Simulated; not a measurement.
**Calculated XPS core lines for Na2PH11O8**

Cell: a structure deposited in the COD, ions relaxed with PBE at fixed cell; a hole's nearest image is 6.4 Å away.

Space group Pmn2_1 (No. 31); a = 7.1900, b = 6.4470, c = 9.2300 Å.

| site | Wyckoff | site symmetry | x | y | z |
| --- | --- | --- | --- | --- | --- |
| Na1 | 2a | m.. | 0.0000 | 0.4937 | 0.3508 |
| Na3 | 2a | m.. | 0.0000 | 0.5392 | 0.7701 |
| H5 | 4b | 1 | 0.3894 | 0.1792 | 0.0421 |
| H9 | 4b | 1 | 0.2062 | 0.7826 | 0.1427 |
| H13 | 4b | 1 | 0.2139 | 0.1501 | 0.2469 |
| H17 | 4b | 1 | 0.2520 | 0.1307 | 0.4142 |
| H21 | 4b | 1 | 0.1636 | 0.5505 | 0.1053 |
| H25 | 2a | m.. | 0.0000 | 0.0990 | 0.8518 |
| P27 | 2a | m.. | 0.0000 | 0.1464 | 0.0020 |
| O29 | 4b | 1 | 0.1786 | 0.0441 | 0.0641 |
| O33 | 4b | 1 | 0.2282 | 0.6397 | 0.1767 |
| O37 | 4b | 1 | 0.2356 | 0.2325 | 0.3356 |
| O41 | 2a | m.. | 0.5000 | 0.2708 | 0.0388 |
| O43 | 2a | m.. | 0.0000 | 0.3839 | 0.0137 |

One atom of each set is listed.

Level of theory: DFT, PBE, plane waves and PAW, scalar-relativistic, 420 eV cutoff, Γ-centred 3×3×2 k-points, fixed occupations.

Each value is a total-energy difference between the cell with one core hole and the ground state (ΔSCF), counted from the top of the valence band. The cell with the hole is spin-polarised, as the shell with the hole is left with one unpaired spin. The periodic images are corrected with the calculated ε∞ = 2.17, 2.21, 2.15.

Simulated Na 1s line (Gaussians of 0.9 eV width, one component a site), energies from the lowest component:

shift (eV), height and a bar:
```
     -1.5          0 
     -1.3          0 
     -1.1          1 
     -0.9          4 #
     -0.7         12 ####
     -0.5         31 #########
     -0.3         58 #################
     -0.1         86 ##########################
      0.1        100 ##############################
      0.3         90 ###########################
      0.5         63 ###################
      0.7         35 ##########
      0.9         15 ####
      1.1          5 #
      1.3          1 
      1.5          0 
      1.7          0
```

Question: Which site gives which component? Order them by binding energy, lowest first.
A. atom 1: 5 O at 2.31–2.48 Å
B. atom 3: 6 O at 2.43–2.48 Å

Answer: B (0.00 eV), A (0.23 eV).

The program doubts some values: the potential far from the hole hasn't levelled off. Shifts between sites are good to a few tenths of an eV; absolute PBE values can be off by an eV or more. Multiplets, satellites and widths aren't calculated.

Time and hardware: the run behind this (44 atoms in its input) needed 5.7 min of wall time on one thread of Intel Xeon Platinum 8488C (Sapphire Rapids), with a peak memory of 1.3 GiB. Launch command: `dft run input.yaml --threads 1 --pin off --max-ram 3072MiB --backend cpu --events-out ev --progress --plain --runs-dir out`. The host was shared, so the time is rough. The program was a development build.
